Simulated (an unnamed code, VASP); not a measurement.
This is a calculation of NiO for VASP 6.6.1.

The input INCAR:

```
PREC = Accurate
ENCUT = 520
EDIFF = 1E-7
ISMEAR = -1
SIGMA = 0.05
LREAL = F
LASPH = T
NELM = 120
ALGO = Normal
ISIF = 2
LWAVE = F
LCHARG = F
ISPIN = 2
MAGMOM = 1 0
LORBIT = 11
LMAXMIX = 4
GGA = PE
NBANDS = 19
```

KPOINTS

```
regular mesh
0
Gamma
  10 10 10
```

POSCAR

```
NiO
1.0
    0.0000000000      2.2701153550      2.2701153550
    2.2701153550      0.0000000000      2.2701153550
    2.2701153550      2.2701153550      0.0000000000
Ni O
1 1
Direct
    0.0000000000      0.0000000000      0.0000000000
    0.7500000000      0.7500000000      0.7500000000
```

Potentials or basis: VASP PAW PBE potentials, release 64 (Ni, O).

The run is started by

```console
$ cat potpaw_PBE.64/Ni/POTCAR potpaw_PBE.64/O/POTCAR > POTCAR
$ mpirun -np 1 vasp_std > vasp.out
```

Task: Set up the same calculation for the unnamed code. Potentials there: unnamed-code PAW.

Result: As run (the cutoff follows the program's own potentials):

input.yaml

```yaml
crystal:
  lattice:
    - [0.0, 2.270115355, 2.270115355]
    - [2.270115355, 0.0, 2.270115355]
    - [2.270115355, 2.270115355, 0.0]
  atoms:
    - { symbol: Ni, position: [0.0, 0.0, 0.0], spin: 1.0 }
    - { symbol: O, position: [0.75, 0.75, 0.75] }
hamiltonian:
  xc: pbe
  pseudopotentials: { kind: paw }
magnetization:
  spin_polarized: true
kpoints:
  mp_grid: { grid: [10, 10, 10] }
scf:
  occupations: { method: fermi_dirac, width: 0.05 }
output:
  forces: true
  stress: true
  eigenvalues: true
```

Potentials or basis: unnamed-code PAW.

The run is started by

```sh
$ dft run input.yaml --threads 1 --pin off --max-ram 3584MiB --backend cpu --events-out ev --progress --plain --runs-dir out
```

Both were run:

|  | VASP | unnamed code | unnamed code less VASP |
| --- | --- | --- | --- |
| gap on the k mesh at the Fermi level (eV) | none | none | - |
| pressure (GPa) | -5.0 | -5.2 | -0.19 |
| net moment per atom (μB) | 0.98 | 0.99 | +0.007 |
| size of the moment on the site where the two differ most (μB) | 1.53 | 1.50 | -0.032 |

Site moments also hang on the region over which each program counts them. A gap of «none» marks a metal or a gap that the smearing closes. The two sets of potentials don't hold the same shells in valence.

Caveats: a cell with one magnetic atom can't hold antiferromagnetic order, which such compounds often take; semilocal functionals often make such compounds metallic where correlation or magnetic order opens a gap, which also shifts bond lengths; the pressure holds a Pulay correction of +0.6 GPa for the finite cutoff (unnamed code).

How long it took:

|  | VASP | unnamed code |
| --- | --- | --- |
| wall time | not given | 4 s |
| run on | 1 core | 1 thread |
| processor | AMD EPYC 9R45 (Zen 5) | Intel Xeon at 2.3 GHz |
| launch command | `mpirun -np 1 vasp_std > vasp.out` | `dft run input.yaml --threads 1 --pin off --max-ram 3584MiB --backend cpu --events-out ev --progress --plain --runs-dir out` |

Each run was timed once on a host shared with other jobs, which can slow it. A time includes anything else that the run computed. The unnamed code was a development build.
